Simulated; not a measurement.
**Polymorphs of Mn2B2S**

Level of theory: DFT PBE, scalar-relativistic, plane waves, PAW. Settings: cutoff 420 eV, Γ-centred meshes spaced at most about 0.3 Å⁻¹, and about 0.25 Å⁻¹ or finer for metals (2π included), Gaussian smearing. Spin is collinear in cells that carry moments; the others ran without spin or lost their moments.

The zero of energy is the elements' standard structures at the same level; no fitted shifts are applied.

Temperature and zero-point effects are left out. The comparison covers the computed candidates alone. No Hubbard U is applied to the 3d shell of Mn. The reference form of S is held partly by dispersion forces, which this level lacks. The magnetic state reached may not be the lowest.

Invented guesses were relaxed alike, and ends that match in structure, energy and magnetic state were merged. ΔE counts from the first row. Coordination counts B or S atoms around Mn (for each partner element, those within 1.25 times its shortest distance or 1.15 times the sum of covalent radii, where it is the nearest in units of that sum or under 1.3; a plus sign parts groups by distance over the sum of covalent radii; a slash parts the counts of unlike sites). The ends were matched against large subsets of the Crystallography Open Database and the Materials Project, so a missing match doesn't prove that a structure is unreported.

```csv
#,reached from,type and space group,atoms,Å³/atom,coordination,ΔE (meV/atom),gap on mesh (eV),moments,in databases
1,CaMn2P2 type (P-3m1),P-3m1 (No. 164),5,10.9,Mn 4+3,0,0.00,none,no match
2,random cell,P4/mmm (No. 123),5,11.8,Mn 2,347,0.00,"parallel, 2.3 μB",no match
3,La2Ni2I type (P-6m2),P-6m2 (No. 187),5,11.8,Mn 6/8,379,0.00,"opposed, unequal moments (Mn +0.5, Mn -1.1 μB)",no match
```

The lowest: Space group P-3m1 (No. 164), trigonal, a = 3.414 Å, c = 5.394 Å. Around Mn lie 4 B at 1.93–1.97 Å and 3 S at 2.63 Å; B is surrounded by 4 Mn at 1.93–1.97 Å and 3 S at 2.62 Å; around S lie 6 B at 2.62 Å and 6 Mn at 2.63 Å. Its energy over the elements is +0.42 eV/atom. A positive value: parting into the elements would lower its energy. An observed structure of this formula, if there is one, may be missing.

```xyz
5
Lattice="3.4142 0.0000 0.0000 -1.7071 2.9568 0.0000 0.0000 0.0000 5.3942" Properties=species:S:1:pos:R:3 pbc="T T T"
Mn    0.0000    1.9712    3.6530
Mn    1.7071    0.9856    1.7412
B     1.7071    0.9856    3.6686
B     0.0000    1.9712    1.7256
S     0.0000    0.0000    0.0000
```

The second: Space group P4/mmm (No. 123), tetragonal, a = 2.635 Å, c = 8.477 Å. Mn has 1 B at 1.95 Å and 1 S at 2.29 Å; around B on its first site lie 4 B at 1.86 Å and 2 Mn at 1.95 Å; B on its second site is surrounded by 4 B at 1.86 Å; S is surrounded by 2 Mn at 2.29 Å and 4 S at 2.63 Å. Counting B or S atoms around Mn, the first has Mn 4+3 and the second has Mn 2. The second holds B–B nets (shortest 1.86 Å); in the first the shortest B–B distance is 2.77 Å. Cells relaxed within their symmetry can be saddle points.

```yaml
crystal:
  lattice:
    - [2.63456, 0.00000, 0.00000]
    - [0.00000, 2.63456, 0.00000]
    - [0.00000, 0.00000, 8.47710]
  atoms:
    - { symbol: Mn, position: [0.00000, 0.00000, 0.72977] }
    - { symbol: Mn, position: [0.00000, 0.00000, 0.27023] }
    - { symbol: B, position: [0.00000, 0.00000, 0.50000] }
    - { symbol: B, position: [0.50000, 0.50000, 0.50000] }
    - { symbol: S, position: [0.00000, 0.00000, 0.00000] }
```

Some types were kept out of the candidates beforehand, so the set may lack a known form.
